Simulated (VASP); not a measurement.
The system is CuS.

```
Cu S
1.0
     3.43555    0.00000    0.00000
    -1.71777    2.97527    0.00000
     0.00000    0.00000    3.35293
Cu S
1 1
Direct
  0.00000 0.00000 0.00000
  0.66667 0.33333 0.50000
```

Measurements of this composition are mostly on another form, of space group No. 194.

Base run:

| Item | Value |
| --- | --- |
| Program | VASP 6.6.1 |
| Functional | PBEsol |
| Potentials or basis | VASP PAW PBE potentials, release 64 (Cu, S) |
| Cutoff | 520 eV |
| k mesh | 6 × 6 × 6 |
| Occupations | gaussian, width 0.05 eV |
| Spin | collinear spin, ferromagnetic start |
| Starting moments | [0.6, 0.0] μB |
| Fixed moment | 1 μB |
| Hubbard terms | Cu d U = 4 eV |

Its results: pressure -11.1 GPa; net moment 1.00 μB per cell; site moments Cu +0.28; S +0.49 μB.

The run is repeated on the same cell with these changes: fixed moment from 1 μB to none. What comes out?

Pressure -13.3 GPa; net moment 0.17 μB per cell; site moments Cu +0.06; S +0.08 μB.

Caveats: the PAW data sets were made with another functional, which shifts forces and pressure a little; the total moment is fixed, so each spin has its own Fermi level (some runs); a cell with one magnetic atom can't hold antiferromagnetic order, which such compounds often take (some runs).

Of two timed runs behind this (PBEsol+U single point; inputs of 2 atoms), the shorter needed 43 s of wall time and the longer 66 s, on one MPI rank of Intel Xeon Platinum 8259CL (Skylake/Cascade Lake). Launch command: `mpirun -np 1 vasp_std > vasp.out`. The hosts were shared with other jobs, which can slow a run.
